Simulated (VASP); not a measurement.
Set up this calculation in VASP 6.6.1, as the native input.

```yaml
Task: single point
Functional: PBEsol
Potentials_or_basis: VASP PAW PBE potentials, release 64 (La, Bi_d)
Cutoff: 520 eV
k_mesh: 9 × 9 × 9
Occupations: gaussian, width 0.0411 eV
Spin: no spin polarisation
Dipole_correction: no
Further_INCAR_settings: ALGO = Fast; EDIFF = 1e-07; NBANDS = 20
```

The structure of LaBi lies in POSCAR:

```
LaBi
1.0
    0.0000000000      3.2792047159      3.2792047159
    3.2792047159      0.0000000000      3.2792047159
    3.2792047159      3.2792047159      0.0000000000
La Bi
1 1
Direct
    0.0000000000      0.0000000000      0.0000000000
    0.5000000000      0.5000000000      0.5000000000
```

The cell was built by a generator and needn't be a form met in nature.

One way to write it, as run:

INCAR

```
SYSTEM = LaBi
ALGO = Fast ; EDIFF = 1E-7
ENCUT = 520 ; GGA = PS
ISIF = 2 ; ISMEAR = 0
LASPH = .TRUE. ; LCHARG = .TRUE.
LELF = .TRUE. ; LREAL = .FALSE.
LVHAR = .TRUE. ; LWAVE = .FALSE.
NBANDS = 20 ; NELM = 60
PREC = Accurate ; SIGMA = 0.0411
```

KPOINTS

```
k-points
0
G
  9 9 9
  0 0 0
```

Potentials or basis: VASP PAW PBE potentials, release 64 (La, Bi_d).

Command:

```console
$ cat potpaw_PBE.64/La/POTCAR potpaw_PBE.64/Bi_d/POTCAR > POTCAR
$ mpirun -np 1 vasp_std > vasp.out
```

It gave:

```json
{
  "Pressure": "-0.1 GPa",
  "Band gap on the k mesh": "none (metal or under the smearing width)"
}
```

Caveat: the PAW data sets were made with another functional, which shifts forces and pressure a little; spin-orbit coupling is left out, which moves the levels of the heavy elements.

Run time: 3.1 min on 1 thread of Intel(R) Xeon(R) Platinum 8375C CPU @ 2.90GHz (Ice Lake) (shared host), peak memory 0.25 GiB.
